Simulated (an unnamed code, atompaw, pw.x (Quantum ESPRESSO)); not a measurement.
**lutetium: does the PAW (atompaw) potential hold in the solid?**

atompaw 4.2.0.5 input, output lines left out:

```
Lu 71
GGA-PBE scalarrelativistic loggrid 2001 logderivrange -7 5 301
6 6 5 4 0 0
6 0 1
6 1 1
5 2 1
0 0 0
c
c
c
c
v
v
c
c
c
v
v
c
c
v
v
3
3.00 2.60 2.25 1.90
n
n
y
1.2
n
y
0.4
n
bloechl sinc
4 0 troulliermartins
```

Crystal test: sc Lu in pw.x 7.5, no spin, 10³ k-points, Fermi–Dirac smearing 0.01 Ry, cutoffs 60/600 Ry. The lattice is a test structure that the element need not adopt, and mesh and smearing are coarse.

pw.x input:

```
&control
  calculation='scf', prefix='x', pseudo_dir='./', outdir='./tmp', tstress=.true., disk_io='low'
/
&system
  ibrav=0, nat=1, ntyp=1, ecutwfc=60, ecutrho=600, nbnd=21,
  occupations='smearing', smearing='fd', degauss=0.01
/
&electrons
  conv_thr=1e-09, mixing_beta=0.4, electron_maxstep=70
/
ATOMIC_SPECIES
Lu 1.0 Lu.UPF
CELL_PARAMETERS angstrom
  3.21057698 0.00000000 0.00000000
  0.00000000 3.21057698 0.00000000
  0.00000000 0.00000000 3.21057698
ATOMIC_POSITIONS crystal
Lu 0.0000 0.0000 0.0000
K_POINTS automatic
10 10 10 0 0 0
```

```bash
pw.x < Lu.scf.in > Lu.scf.out
```

Problem. How does the run end?

Solution. It converges; the pressure is 0.31 GPa against -0.05 GPa from all-electron LAPW.  The log shows:

```
     using ibrav=0 with symmetry is DISCOURAGED, use correct ibrav instead
     lattice parameter (alat)  =       6.0671  a.u.
     unit-cell volume          =     223.3294 (a.u.)^3
     number of electrons       =        25.00
     number of Kohn-Sham states=           21
     kinetic-energy cutoff     =      60.0000  Ry
     charge density cutoff     =     600.0000  Ry
     scf convergence threshold =      1.0E-09
     Exchange-correlation= SLA PW PBX PBC
     number of k points=    56  Fermi-Dirac smearing, width (Ry)=  0.0100
     iteration #  1     ecut=    60.00 Ry     beta= 0.40
     total energy              =   -1080.10139388 Ry
     estimated scf accuracy    <       0.02831255 Ry
     iteration #  2     ecut=    60.00 Ry     beta= 0.40
     total energy              =   -1080.10692959 Ry
     estimated scf accuracy    <       0.00118426 Ry
     iteration #  3     ecut=    60.00 Ry     beta= 0.40
     total energy              =   -1080.10764284 Ry
     estimated scf accuracy    <       0.00026767 Ry
     iteration #  4     ecut=    60.00 Ry     beta= 0.40
     total energy              =   -1080.10783073 Ry
     estimated scf accuracy    <       0.00002596 Ry
     [... 2 iterations left out ...]
     iteration #  7     ecut=    60.00 Ry     beta= 0.40
     total energy              =   -1080.10789375 Ry
     estimated scf accuracy    <       0.00000028 Ry
     iteration #  8     ecut=    60.00 Ry     beta= 0.40
     total energy              =   -1080.10789374 Ry
     estimated scf accuracy    <       0.00000012 Ry
     iteration #  9     ecut=    60.00 Ry     beta= 0.40
     total energy              =   -1080.10789374 Ry
     estimated scf accuracy    <          1.3E-09 Ry
     iteration # 10     ecut=    60.00 Ry     beta= 0.40
     the Fermi energy is    14.7595 ev
!    total energy              =   -1080.10789374 Ry
     estimated scf accuracy    <          7.5E-12 Ry
     smearing contrib. (-TS)   =      -0.00840456 Ry
     convergence has been achieved in  10 iterations
          total   stress  (Ry/bohr**3)                   (kbar)     P=        3.14
```

Timing: one of the runs behind this, made with atompaw, took 34 s of wall time on one thread of Intel Xeon Platinum 8488C. Launch command: `atompaw < Lu.input > Lu.log`. The host was shared with other jobs.
